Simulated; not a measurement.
Structure: an ordered 8-atom cell of InGaAs2 on the zincblende lattice (Pmn2_1), at its r2SCAN minimum. The symmetry is Pmn2_1 (No. 31, orthorhombic); a = 4.156 Å, b = 8.343 Å, c = 5.880 Å in the conventional setting, 25.49 Å³ an atom. Around Ga lie 4 As at 2.45–2.49 Å; around As lie 3 Ga at 2.46–2.49 Å and 1 In at 2.65 Å; around In lie 4 As at 2.61–2.65 Å; around As lie 1 Ga at 2.45 Å and 3 In at 2.61–2.64 Å.

```cif
data_structure
_symmetry_space_group_name_H-M 'Pmn2_1'
_symmetry_Int_Tables_number 31
_cell_length_a 4.1564
_cell_length_b 8.3431
_cell_length_c 5.8802
_cell_angle_alpha 90.000
_cell_angle_beta 90.000
_cell_angle_gamma 90.000
_cell_volume 203.91
loop_
_atom_site_label
_atom_site_type_symbol
_atom_site_symmetry_multiplicity
_atom_site_Wyckoff_symbol
_atom_site_fract_x
_atom_site_fract_y
_atom_site_fract_z
_atom_site_occupancy
Ga1 Ga 2 a 0.00000 0.61664 0.00275 1
As1 As 2 a 0.50000 0.61186 0.76836 1
In1 In 2 a 0.00000 0.13403 0.99930 1
As2 As 2 a 0.50000 0.13699 0.72958 1
```

3 runs of the program on this cell differ in the functional (and in the settings that go with it). Levels are in eV from each run's valence top; v1 is the last filled band, c1 the first empty one.

Run A, mean stress 0.0 GPa (compression positive):
```
point     v2     v1    c1    c2
    Γ  -0.08   0.00  0.34  1.59
    X  -1.20  -1.20  1.75  1.75
    S  -2.21  -2.21  2.71  2.71
    Y  -0.47  -0.10  1.81  1.89
```

Run B, mean stress +0.3 GPa (compression positive):
```
point     v2     v1    c1    c2
    Γ  -0.07   0.00  0.70  1.91
    X  -1.25  -1.25  2.04  2.04
    S  -2.31  -2.31  3.08  3.08
    Y  -0.50  -0.11  2.19  2.33
```

Run C, mean stress +2.4 GPa (compression positive):
```
point     v2     v1    c1    c2
    Γ  -0.08  -0.07  0.00  1.32
    X  -1.15  -1.15  1.47  1.47
    S  -2.15  -2.15  2.42  2.42
    Y  -0.45  -0.10  1.53  1.56
```

**Question.** Match the runs to PBE, r2SCAN, HSE06.

**Answer.** A is r2SCAN, B is HSE06, C is PBE. In order of the gap: PBE 0, r2SCAN 0.34, HSE06 0.70 eV.

The calculation is spin-unpolarised, and the structure need not be a phase that has been made.

No spin-orbit coupling is included; it can move band edges with weight on the heavy atoms by tenths of an eV.

The program warns that its thresholds are loose for a hybrid's stress.

The meshes of the hybrids are coarse, so their gaps aren't converged to the digits shown.

Wall-clock times with 8 atoms in the input: r2SCAN single point, 42 s on 2 threads; PBE band structure, 51 s on 2 threads; HSE06 single point, 75 s on one NVIDIA H100 GPU, with 2 threads; PBE relaxation, 90 s on 2 threads; r2SCAN relaxation, 2.1 min on 2 threads. They ran on 2 threads of AMD EPYC 7R13 (Zen 3), plus one NVIDIA H100 GPU for one of the runs. Launch command of the longest: `dft run input.yaml --threads 2 --pin off --max-ram 29491MiB --backend cpu --events-out ev --progress --plain --runs-dir out`. The times give a sense of scale, and aren't a controlled comparison. The hosts were shared with other jobs. The program was a development build.
